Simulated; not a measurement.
Theory: DFT PBE, scalar-relativistic, plane waves, PAW. All cells share a 420 eV cutoff and Γ-centred k meshes spaced at most about 0.3 Å⁻¹ (about 0.25 or finer for metals, 2π included). No spin polarisation.

Each guess is relaxed in cell and atoms at zero pressure, on a coarse mesh first where it starts far from rest and then on a converged one. The steps can't lower the symmetry of the start, but it can rise. Energies are static (0 K, no zero-point motion).

Two unrelaxed guesses for Be2ZnTe3:

A.

```xyz
6
Lattice="-1.9856 1.9856 8.4241 1.9856 -1.9856 8.4241 1.9856 1.9856 -8.4241" Properties=species:S:1:pos:R:3 pbc="T T T"
Be    0.0000    0.0000   14.0401
Be    0.0000    0.0000    2.8081
Zn    0.0000    0.0000    8.4241
Te    0.0000    0.0000   11.2322
Te    0.0000    0.0000    0.0000
Te    0.0000    0.0000    5.6160
```

B.

```xyz
6
Lattice="-1.9856 1.9856 8.4241 1.9856 -1.9856 8.4241 1.9856 1.9856 -8.4241" Properties=species:S:1:pos:R:3 pbc="T T T"
Be    0.0000    0.0000   11.2322
Be    0.0000    0.0000    5.6160
Zn    0.0000    0.0000    0.0000
Te    0.0000    0.0000   14.0401
Te    0.0000    0.0000    8.4241
Te    0.0000    0.0000    2.8081
```

Question: Where do they end, and which end is lower?

Answer: Both fall into one structure. A: I4/mmm at 22.1 Å³/atom → I4/mmm at 21.0 Å³/atom; B: I4/mmm at 22.1 Å³/atom → I4/mmm at 21.0 Å³/atom. Conventional cell: a = 3.912 Å, c = 16.480 Å. Be has 1 Te at 2.57 Å and 5 Te at 2.77–2.78 Å; Zn has 6 Te at 2.77–2.89 Å; Te on a site of symmetry 4mm is surrounded by 1 Be at 2.57 Å, 4 Be at 2.77 Å and 1 Zn at 2.89 Å; Te on a site of symmetry 4/mmm has 4 Zn at 2.77 Å and 2 Be at 2.78 Å.

```cif
data_structure
_symmetry_space_group_name_H-M 'I4/mmm'
_symmetry_Int_Tables_number 139
_cell_length_a 3.9120
_cell_length_b 3.9120
_cell_length_c 16.4802
_cell_angle_alpha 90.000
_cell_angle_beta 90.000
_cell_angle_gamma 90.000
_cell_volume 252.21
loop_
_atom_site_label
_atom_site_type_symbol
_atom_site_symmetry_multiplicity
_atom_site_Wyckoff_symbol
_atom_site_fract_x
_atom_site_fract_y
_atom_site_fract_z
_atom_site_occupancy
Be1 Be 4 e 0.50000 0.50000 0.16891 1
Zn1 Zn 2 a 0.00000 0.00000 0.00000 1
Te1 Te 4 e 0.50000 0.50000 0.32493 1
Te2 Te 2 b 0.50000 0.50000 0.00000 1
```

Ends held by symmetry can be saddle points. This end isn't the lowest form computed: that has Be and Zn ordered on rock salt sites, space group P-3m1 (No. 164) and lies 19 meV/atom below it. Even the lowest of the cells shown lies +0.07 eV/atom against the elements. Spin–orbit coupling, which can matter for Te, is left out. Some types were kept out of the candidates beforehand, so the set may lack a known form.
